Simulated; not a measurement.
**Relaxing an invented Sr₂YbSb structure**

Method: DFT PBE, scalar-relativistic, plane waves, PAW. Cutoff 420 eV, Gaussian smearing, Γ-centred meshes. Cell and atoms relax first on a coarse mesh and then on a finer one. In between, the cell is made exact in the group found at 0.06 Å. In metals the finer mesh still leaves noise of several meV/atom or more. The steps can't lower the symmetry of their start. No spin polarisation in the relaxation; trial moments died out in a coarse test.

Recipe of this trial structure of Sr₂YbSb: random cell by space group and Wyckoff sites (P6/mmm, No. 191). The dimensions are guesses.

```cif
data_structure
_symmetry_space_group_name_H-M 'P6/mmm'
_symmetry_Int_Tables_number 191
_cell_length_a 5.1037
_cell_length_b 5.1037
_cell_length_c 5.8316
_cell_angle_alpha 90.000
_cell_angle_beta 90.000
_cell_angle_gamma 120.000
_cell_volume 131.55
loop_
_atom_site_label
_atom_site_type_symbol
_atom_site_symmetry_multiplicity
_atom_site_Wyckoff_symbol
_atom_site_fract_x
_atom_site_fract_y
_atom_site_fract_z
_atom_site_occupancy
Sr1 Sr 2 d 0.33333 0.66667 0.50000 1
Yb1 Yb 1 a 0.00000 0.00000 0.00000 1
Sb1 Sb 1 b 0.00000 0.00000 0.50000 1
```

Energies over the elements count from the elements' standard structures at the same level, with no fitted energy shifts.

Q: Which structure results?

A: The symmetry stays P6/mmm (No. 191). The volume per atom grows by 43.9 %, from 32.9 to 47.3 Å³. The shortest distance goes from 2.92 Å (Yb–Sb) to 2.98 Å (Yb–Sb). The ratio c/a of the conventional cell changes by a factor of 0.86. The energy falls by about 0.60 eV/atom (the start's value is from the coarse mesh). Conventional cell: a = 6.060 Å, c = 5.950 Å. Sr is surrounded by 3 Sb at 3.50 Å and 3 Sr at 3.50 Å; Yb is surrounded by 2 Sb at 2.98 Å and 12 Sr at 4.59 Å; Sb is surrounded by 2 Yb at 2.98 Å and 6 Sr at 3.50 Å.

```xyz
4
Lattice="6.0605 0.0000 0.0000 -3.0302 5.2485 0.0000 0.0000 0.0000 5.9504" Properties=species:S:1:pos:R:3 pbc="T T T"
Sr    0.0000    3.4990    2.9752
Sr    3.0302    1.7495    2.9752
Yb    0.0000    0.0000    0.0000
Sb    0.0000    0.0000    2.9752
```

Q: Give its energy and gap.

A: The energy over the elements is −0.19 eV/atom. The gap on the 12×12×8 mesh of the 4-atom cell is 0 eV (a metal).

The last run used Gaussian smearing of 0.10 eV. Spin–orbit coupling, which can matter for Sb, is left out. The 4f shell of Yb is treated without a Hubbard U. Trial moments died out on the coarse mesh, so the last step has no spin; another magnetic start might hold. Symmetry constrained the relaxation, so the result can be a saddle point. Another cell of Sr2YbSb relaxed alike, in P4/mmm, lies 277 meV/atom lower, so this cell isn't the stable form at this level.

Wall times with 4 atoms in the input, where recorded: PBE single point (2 runs), 4.1 to 14 s each; PBE cell relaxation (3 runs), 44 to 92 s each. They ran on one thread of Intel Xeon 6975P-C (Granite Rapids). Launch command: `dft run input.yaml --threads 1 --pin off --max-ram 2560MiB --backend cpu --events-out ev --progress --plain --runs-dir out`. This isn't a like-for-like benchmark. The hosts were shared with other jobs. The program was a development build.
